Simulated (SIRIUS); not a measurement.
Crystal: AlCl.

```xyz
2
Lattice="0.0000 2.8486 2.8486 2.8486 0.0000 2.8486 2.8486 2.8486 0.0000" Properties=species:S:1:pos:R:3 pbc="T T T"
Al    2.8486    2.8486    2.8486
Cl    0.0000    0.0000    0.0000
```

The cell was built by a generator and needn't be a form met in nature.

Base run:

* Program: SIRIUS 7.10.0
* Functional: revPBE
* Potentials or basis: PseudoDojo 0.4.1 PBE standard (scalar relativistic)
* Cutoff: 807 eV
* Density cutoff: 3227 eV
* k mesh: 8 × 8 × 8
* Occupations: fermi-dirac, width 0.05 eV
* Spin: no spin polarisation

Its results: band gap on the k mesh 0.44 eV; pressure 6.6 GPa.

Q: The run is repeated on the same cell with these changes: functional from revPBE to SOGGA; libxc names from ["XC_GGA_X_PBE_R", "XC_GGA_C_PBE"] to ["XC_GGA_X_SOGGA", "XC_GGA_C_PBE"]. What comes out?

A: Band gap on the k mesh 0.73 eV; pressure 2.4 GPa.

Caveats: the potentials were made for another functional, which shifts forces and pressure.

A k mesh can miss the band edges.

Wall-clock times with 2 atoms in the input: SOGGA single point, 15 s; revPBE single point, 16 s. They ran on one thread of Arm Neoverse V2. The times give a sense of scale, and aren't a controlled comparison. The hosts were shared with other jobs, which can slow a run.
